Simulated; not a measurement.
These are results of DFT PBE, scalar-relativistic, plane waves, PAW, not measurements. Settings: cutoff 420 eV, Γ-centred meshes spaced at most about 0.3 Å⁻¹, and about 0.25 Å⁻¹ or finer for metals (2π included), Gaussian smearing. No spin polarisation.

Each guess is relaxed in cell and atoms at zero pressure, on a coarse mesh first where it starts far from rest and then on a converged one. The steps can't lower the symmetry of the start, but it can rise. Energies are static (0 K, no zero-point motion).

Two unrelaxed guesses for CuSn3:

A.

```yaml
crystal:
  lattice:
    - [3.10867, 0.00000, 0.00000]
    - [-1.55433, 2.69219, 0.00000]
    - [0.00000, 0.00000, 11.58910]
  atoms:
    - { symbol: Cu, position: [0.33333, 0.66667, 0.00000] }
    - { symbol: Sn, position: [0.33333, 0.66667, 0.50000] }
    - { symbol: Sn, position: [0.66667, 0.33333, 0.25000] }
    - { symbol: Sn, position: [0.66667, 0.33333, 0.75000] }
```

B.

```yaml
crystal:
  lattice:
    - [3.24884, 0.00000, 0.00000]
    - [0.00000, 3.24884, 0.00000]
    - [0.00000, 0.00000, 9.18910]
  atoms:
    - { symbol: Cu, position: [0.00000, 0.00000, 0.50000] }
    - { symbol: Sn, position: [0.00000, 0.00000, 0.00000] }
    - { symbol: Sn, position: [0.50000, 0.50000, 0.25000] }
    - { symbol: Sn, position: [0.50000, 0.50000, 0.75000] }
```

Question: Do they relax into the same structure? If not, which is lower?

Answer: No. B ends lower, by 26 meV/atom. A: P-6m2 at 24.2 Å³/atom → P-6m2 at 24.1 Å³/atom; B: P4/mmm at 24.2 Å³/atom → P4/mmm at 23.4 Å³/atom. Counting all near atoms (those within 1.25 times the shortest distance at each site; a plus sign parts nearer from farther groups; a slash parts the counts of unlike sites), the end of A has Cu 6+6, Sn 12/3+9 and the end of B has Cu 8+4, Sn 12/4+9. End of A. Conventional cell: a = 3.414 Å, c = 9.550 Å. Around Cu lie 6 Sn at 2.77 Å and 6 Cu at 3.41 Å; around Sn on a site of symmetry -6m2 lie 12 Sn at 3.41–3.44 Å; around Sn on a site of symmetry 3m lie 3 Cu at 2.77 Å and 9 Sn at 3.41–3.44 Å. End of B. Conventional cell: a = 3.307 Å, c = 8.567 Å. Around Cu lie 8 Sn at 2.91 Å and 4 Cu at 3.31 Å; Sn on a site of symmetry 4mm is surrounded by 4 Cu at 2.91 Å and 9 Sn at 3.31–3.47 Å; Sn on a site of symmetry 4/mmm has 12 Sn at 3.31–3.47 Å.

Ends held by symmetry can be saddle points. Even the lowest of the cells shown lies +0.11 eV/atom against the elements. The k mesh leaves some 4 meV/atom of noise in the energy of each metallic cell. Some structure types and database cells were kept out of the candidates from the start, so a known form may be missing.
